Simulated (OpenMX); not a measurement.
# InPd (Fm-3m) in OpenMX: a series of runs, part 2 of 2

OpenMX 3.8.5. The steps go on from the part before.

### 3 Single point, PBE

This run uses another cell than the first one, of 21.54 Å³/atom, 1.040 times its volume.

File InPd.dat:

```
System.CurrrentDirectory             ./
System.Name                          InPd
DATA.PATH                            ./DFT_DATA13
level.of.stdout                      1
level.of.fileout                     0
Species.Number                       2
<Definition.of.Atomic.Species
  In  In7.0-s3p2d2           In_PBE13
  Pd  Pd7.0-s3p2d2           Pd_PBE13
Definition.of.Atomic.Species>

Atoms.Number                         2
Atoms.SpeciesAndCoordinates.Unit     FRAC
<Atoms.SpeciesAndCoordinates
    1  In    0.0000000000    0.0000000000    0.0000000000   6.500  6.500
    2  Pd    0.5000000000    0.5000000000    0.5000000000   8.000  8.000
Atoms.SpeciesAndCoordinates>

Atoms.UnitVectors.Unit               Ang
<Atoms.UnitVectors
     0.0000000000    2.7822066440    2.7822066440
     2.7822066440    0.0000000000    2.7822066440
     2.7822066440    2.7822066440    0.0000000000
Atoms.UnitVectors>

scf.XcType                           GGA-PBE
scf.SpinPolarization                 off
scf.ElectronicTemperature            580.226
scf.energycutoff                     500.0
scf.maxIter                          100
scf.EigenvalueSolver                 band
scf.Kgrid                            7 7 7
scf.Mixing.Type                      rmm-diisk
scf.Init.Mixing.Weight               0.05
scf.Min.Mixing.Weight                0.001
scf.Max.Mixing.Weight                0.3
scf.Mixing.History                   25
scf.Mixing.StartPulay                8
scf.criterion                        1.0e-8
scf.stress.tensor                    on
MD.Type                              nomd
```

File InPd.std:

```
*******************************************************
 Welcome to OpenMX   Ver. 3.8.5
 Copyright (C), 2002-2014, T. Ozaki
 OpenMX comes with ABSOLUTELY NO WARRANTY.
 This is free software, and you are welcome to
 redistribute it under the constitution of the GNU-GPL.
*******************************************************

Automatic determination of Kerker_factor:   0.483111886981

<Input_std>  Your input file was normally read.
<Input_std>  The system includes 2 species and 2 atoms.

*******************************************************
                     PAO and VPS
*******************************************************

<SetPara_DFT>  PAOs of species In were normally found.
<SetPara_DFT>  PAOs of species Pd were normally found.
<SetPara_DFT>  VPSs of species In were normally found.
               In_PBE13.vps is j-dependent.
               In case of scf.SpinOrbit.Coupling=off,
               j-dependent pseudo potentials are averaged by j-degeneracy,
               which corresponds to a scalar relativistic treatment.
<SetPara_DFT>  VPSs of species Pd were normally found.
               Pd_PBE13.vps is j-dependent.
               In case of scf.SpinOrbit.Coupling=off,
               j-dependent pseudo potentials are averaged by j-degeneracy,
               which corresponds to a scalar relativistic treatment.

*******************************************************
     Fourier transform of PAO and projectors of VNL
*******************************************************

<FT_PAO>          Fourier transform of pseudo atomic orbitals
<FT_NLP>          Fourier transform of non-local projectors
<FT_ProExpn_VNA>  Fourier transform of VNA separable projectors
<FT_VNA>          Fourier transform of VNA potentials
[... 140 lines left out ...]
  Stress calculation #1
  Stress calculation #2
  Stress calculation #3
  Stress calculation #4
  Stress calculation #5
<MD= 1>  Total Energy
  Force calculation #6
  Force calculation #7

*******************************************************
                  Dipole moment (Debye)
*******************************************************

 Absolute D      281.71607391

                      Dx                Dy                Dz
 Total           -162.64885121     -162.64885103     -162.64885108
 Core             213.81622188      213.81622188      213.81622188
 Electron        -376.46507309     -376.46507291     -376.46507295
 Back ground       -0.00000000       -0.00000000       -0.00000000

*******************************************************
               Stress tensor (Hartree/bohr^3)
*******************************************************

       0.00003395        0.00000346        0.00000418
       0.00000346        0.00003395        0.00000418
       0.00000418        0.00000418        0.00003395

*******************************************************
                Total Energy (Hartree) at MD = 1
*******************************************************

  Uele  =     -22.573367344381

  Ukin  =      87.671896445333
  UH0   =   -1839.847317030723
  UH1   =       0.005516931806
  Una   =     -69.642903165188
  Unl   =     -15.279287571332
  Uxc0  =     -12.005158964422
  Uxc1  =     -12.005158964422
  Ucore =    1704.936797830729
  Uhub  =       0.000000000000
  Ucs   =       0.000000000000
  Uzs   =       0.000000000000
  Uzo   =       0.000000000000
  Uef   =       0.000000000000
  UvdW  =       0.000000000000
  Utot  =    -156.165614488220

*******************************************************
             MD or geometry opt. at MD = 1
*******************************************************

outputting data on grids to files...

The calculation was normally finished.
```

Potentials or basis: OpenMX 2013 PBE set, In7.0-s3p2d2, Pd7.0-s3p2d2, grid cutoff 500 Ry.

The run is started by

```sh
openmx InPd.dat -nt 1 > InPd.std
```

InPd.out:

```text
Required cutoff energy (Ryd) for 3D-grids = 500.0000
      Used cutoff energy (Ryd) for 3D-grids = 472.3709, 472.3709, 472.3709
  Num. of grids of a-, b-, and c-axes = 42, 42, 42

  Num.Grid1.    42
  Num.Grid2.    42
  Num.Grid3.    42

  Cell_Volume =    290.666280450746 (Bohr^3)
  GridVol     =      0.003923257214 (Bohr^3)
  Cell vectors (bohr) of the grid cell (gtv)
    gtv_a =  0.000000000000,  0.125181147637,  0.125181147637
    gtv_b =  0.125181147637,  0.000000000000,  0.125181147637
    gtv_c =  0.125181147637,  0.125181147637,  0.000000000000
    |gtv_a| =  0.177032876742
    |gtv_b| =  0.177032876742
    |gtv_c| =  0.177032876742

***********************************************************

***********************************************************
                  SCF history at MD= 1
***********************************************************

   SCF=   1  NormRD=  1.000000000000  Uele= -22.067003289973
   SCF=   2  NormRD=  0.569375719617  Uele= -22.109976497738
   SCF=   3  NormRD=  0.510902090827  Uele= -22.164679709028
   SCF=   4  NormRD=  0.311463521718  Uele= -22.358912012638
   SCF=   5  NormRD=  0.205575121628  Uele= -22.455731561094
   SCF=   6  NormRD=  0.140611614024  Uele= -22.507117029430
   SCF=   7  NormRD=  0.097777326516  Uele= -22.534817377338
   SCF=   8  NormRD=  0.068356533266  Uele= -22.550228694091
   SCF=   9  NormRD=  0.002412114273  Uele= -22.572303468513
   SCF=  10  NormRD=  0.001122515223  Uele= -22.572917173217
   SCF=  11  NormRD=  0.001570627643  Uele= -22.573986692860
   SCF=  12  NormRD=  0.000025414904  Uele= -22.573367381845
   SCF=  13  NormRD=  0.000000531498  Uele= -22.573367123878
   SCF=  14  NormRD=  0.000000092168  Uele= -22.573367294531
   SCF=  15  NormRD=  0.000000011633  Uele= -22.573367338146
   SCF=  16  NormRD=  0.000000000660  Uele= -22.573367344381

***********************************************************
        Total energy (Hartree) at MD = 1
***********************************************************

[... 158 lines left out ...]
   sum over m      0.745568261  0.745568261   1.491136522   0.000000000
  px          1   -0.016943128 -0.016943128  -0.033886255   0.000000000
  py          1   -0.016943063 -0.016943063  -0.033886126   0.000000000
  pz          1   -0.016943075 -0.016943075  -0.033886149   0.000000000
   sum over m     -0.050829265 -0.050829265  -0.101658531   0.000000000
   sum over m+mul  0.694738995  0.694738995   1.389477991   0.000000000
  d3z^2-r^2   0    0.995532779  0.995532779   1.991065558   0.000000000
  dx^2-y^2    0    0.995532777  0.995532777   1.991065554   0.000000000
  dxy         0    0.999124443  0.999124443   1.998248886   0.000000000
  dxz         0    0.999124442  0.999124442   1.998248885   0.000000000
  dyz         0    0.999124441  0.999124441   1.998248882   0.000000000
   sum over m      4.988438882  4.988438882   9.976877764   0.000000000
  d3z^2-r^2   1    0.011285898  0.011285898   0.022571797   0.000000000
  dx^2-y^2    1    0.011285994  0.011285994   0.022571988   0.000000000
  dxy         1    0.025020585  0.025020585   0.050041170   0.000000000
  dxz         1    0.025020605  0.025020605   0.050041211   0.000000000
  dyz         1    0.025020712  0.025020712   0.050041424   0.000000000
   sum over m      0.097633794  0.097633794   0.195267589   0.000000000
   sum over m+mul  5.086072676  5.086072676  10.172145353   0.000000000

    2   Pd          Up spin      Down spin     Sum           Diff
            multiple
  s           0    0.229717119  0.229717119   0.459434238   0.000000000
   sum over m      0.229717119  0.229717119   0.459434238   0.000000000
  s           1   -0.031783829 -0.031783829  -0.063567659   0.000000000
   sum over m     -0.031783829 -0.031783829  -0.063567659   0.000000000
  s           2   -0.000525873 -0.000525873  -0.001051746   0.000000000
   sum over m     -0.000525873 -0.000525873  -0.001051746   0.000000000
   sum over m+mul  0.197407417  0.197407417   0.394814834   0.000000000
  px          0    0.997639061  0.997639061   1.995278122   0.000000000
  py          0    0.997639062  0.997639062   1.995278125   0.000000000
  pz          0    0.997639070  0.997639070   1.995278139   0.000000000
   sum over m      2.992917193  2.992917193   5.985834386   0.000000000
  px          1    0.052673174  0.052673174   0.105346349   0.000000000
  py          1    0.052672997  0.052672997   0.105345994   0.000000000
  pz          1    0.052673088  0.052673088   0.105346176   0.000000000
   sum over m      0.158019260  0.158019260   0.316038519   0.000000000
   sum over m+mul  3.150936453  3.150936453   6.301872905   0.000000000
  d3z^2-r^2   0    0.887621138  0.887621138   1.775242277   0.000000000
  dx^2-y^2    0    0.887621013  0.887621013   1.775242026   0.000000000
  dxy         0    0.965188041  0.965188041   1.930376082   0.000000000
  dxz         0    0.965188128  0.965188128   1.930376257   0.000000000
  dyz         0    0.965188094  0.965188094   1.930376187   0.000000000
   sum over m      4.670806414  4.670806414   9.341612828   0.000000000
  d3z^2-r^2   1   -0.015359156 -0.015359156  -0.030718313   0.000000000
  dx^2-y^2    1   -0.015359236 -0.015359236  -0.030718472   0.000000000
  dxy         1   -0.005408601 -0.005408601  -0.010817202   0.000000000
  dxz         1   -0.005408587 -0.005408587  -0.010817173   0.000000000
  dyz         1   -0.005408648 -0.005408648  -0.010817295   0.000000000
   sum over m     -0.046944228 -0.046944228  -0.093888456   0.000000000
   sum over m+mul  4.623862186  4.623862186   9.247724373   0.000000000

***********************************************************
       xyz-coordinates (Ang) and forces (Hartree/Bohr)
***********************************************************

<coordinates.forces
  2
    1    In     0.00000   0.00000   0.00000  -0.000000000069 -0.000000000000  0.000000000000
    2    Pd     2.78221   2.78221   2.78221   0.000000000068  0.000000000000 -0.000000000000
coordinates.forces>

***********************************************************
       Fractional coordinates of the final structure
***********************************************************

     1     In     0.00000000000000   0.00000000000000   0.00000000000000
     2     Pd     0.50000000000000   0.50000000000000   0.50000000000000
```

Results:

```yaml
Free_energy: -4249.4894 eV
Pressure: -1.0 GPa
Band_gap_on_the_k_mesh: none (metal or under the smearing width)
```

Levels at points of the mesh, in eV from the Fermi level:
| k point | band 10 | band 11 | band 12 | band 13 | band 14 | band 15 | band 16 | band 17 | band 18 | band 19 |
| --- | --- | --- | --- | --- | --- | --- | --- | --- | --- | --- |
| (0.00, 0.00, 0.00) | -2.72 | -2.71 | -2.71 | -2.52 | -2.52 | 5.34 | 5.34 | 5.35 | 11.72 | 12.11 |

Caveat: the basis has few d functions beyond the semicore shells, which can make volumes several per cent too large; the basis of atomic orbitals isn't converged, which shifts pressures, moduli and gaps.

### 4 Single point, PBE

This run uses another cell than the first one, of 22.36 Å³/atom, 1.080 times its volume.

InPd.dat: that of step 3 with these lines changed.

```diff
@@ -20,5 +20,5 @@
 <Atoms.UnitVectors
-     0.0000000000    2.7822066440    2.7822066440
-     2.7822066440    0.0000000000    2.7822066440
-     2.7822066440    2.7822066440    0.0000000000
+     0.0000000000    2.8174281887    2.8174281887
+     2.8174281887    0.0000000000    2.8174281887
+     2.8174281887    2.8174281887    0.0000000000
 Atoms.UnitVectors>
```

File InPd.std:

```
*******************************************************
 Welcome to OpenMX   Ver. 3.8.5
 Copyright (C), 2002-2014, T. Ozaki
 OpenMX comes with ABSOLUTELY NO WARRANTY.
 This is free software, and you are welcome to
 redistribute it under the constitution of the GNU-GPL.
*******************************************************

Automatic determination of Kerker_factor:   0.489227876589

<Input_std>  Your input file was normally read.
<Input_std>  The system includes 2 species and 2 atoms.

*******************************************************
                     PAO and VPS
*******************************************************

<SetPara_DFT>  PAOs of species In were normally found.
<SetPara_DFT>  PAOs of species Pd were normally found.
<SetPara_DFT>  VPSs of species In were normally found.
               In_PBE13.vps is j-dependent.
               In case of scf.SpinOrbit.Coupling=off,
               j-dependent pseudo potentials are averaged by j-degeneracy,
               which corresponds to a scalar relativistic treatment.
<SetPara_DFT>  VPSs of species Pd were normally found.
               Pd_PBE13.vps is j-dependent.
               In case of scf.SpinOrbit.Coupling=off,
               j-dependent pseudo potentials are averaged by j-degeneracy,
               which corresponds to a scalar relativistic treatment.

*******************************************************
     Fourier transform of PAO and projectors of VNL
*******************************************************

<FT_PAO>          Fourier transform of pseudo atomic orbitals
<FT_NLP>          Fourier transform of non-local projectors
<FT_ProExpn_VNA>  Fourier transform of VNA separable projectors
<FT_VNA>          Fourier transform of VNA potentials
[... 140 lines left out ...]
  Stress calculation #1
  Stress calculation #2
  Stress calculation #3
  Stress calculation #4
  Stress calculation #5
<MD= 1>  Total Energy
  Force calculation #6
  Force calculation #7

*******************************************************
                  Dipole moment (Debye)
*******************************************************

 Absolute D      286.39068769

                      Dx                Dy                Dz
 Total           -165.34774074     -165.34774056     -165.34774060
 Core             216.52304368      216.52304368      216.52304368
 Electron        -381.87078443     -381.87078424     -381.87078428
 Back ground       -0.00000000       -0.00000000       -0.00000000

*******************************************************
               Stress tensor (Hartree/bohr^3)
*******************************************************

       0.00012977        0.00000318        0.00000380
       0.00000318        0.00012977        0.00000380
       0.00000380        0.00000380        0.00012977

*******************************************************
                Total Energy (Hartree) at MD = 1
*******************************************************

  Uele  =     -22.495925599919

  Ukin  =      87.658458039846
  UH0   =   -1818.589811842605
  UH1   =       0.005551354323
  Una   =     -69.572077229448
  Unl   =     -15.298812691282
  Uxc0  =     -11.995609062875
  Uxc1  =     -11.995609062875
  Ucore =    1683.622853476684
  Uhub  =       0.000000000000
  Ucs   =       0.000000000000
  Uzs   =       0.000000000000
  Uzo   =       0.000000000000
  Uef   =       0.000000000000
  UvdW  =       0.000000000000
  Utot  =    -156.165057018231

*******************************************************
             MD or geometry opt. at MD = 1
*******************************************************

outputting data on grids to files...

The calculation was normally finished.
```

The run is started by

```sh
openmx InPd.dat -nt 1 > InPd.std
```

Results (log left out):

```yaml
Free_energy: -4249.4739 eV
Pressure: -3.8 GPa
Band_gap_on_the_k_mesh: none (metal or under the smearing width)
```

Levels at points of the mesh, in eV from the Fermi level:
```tsv
k point	band 12	band 13	band 14	band 15	band 16	band 17
(0.00, 0.00, 0.00)	-2.54	-2.38	-2.38	5.23	5.23	5.24
```

Caveat: the basis has few d functions beyond the semicore shells, which can make volumes several per cent too large; the basis of atomic orbitals isn't converged, which shifts pressures, moduli and gaps.

### 5 The runs side by side

| cell | gap on the mesh (eV) | pressure (GPa) |
| --- | --- | --- |
| Fm-3m, 20.71 Å³/atom | none | 2.3 |
| Fm-3m, 21.54 Å³/atom | none | -1.0 |
| Fm-3m, 22.36 Å³/atom | none | -3.8 |

Alike in all rows: task single point; level PBE; potentials or basis OpenMX 2013 PBE set, In7.0-s3p2d2, Pd7.0-s3p2d2, grid cutoff 500 Ry; no spin polarisation; k mesh 7 × 7 × 7; smearing fermi-dirac 0.05 eV.

Caveats: the basis has few d functions beyond the semicore shells, which can make volumes several per cent too large; the basis of atomic orbitals isn't converged, which shifts pressures, moduli and gaps.

Absolute energies hang on the potentials; compare differences alone.
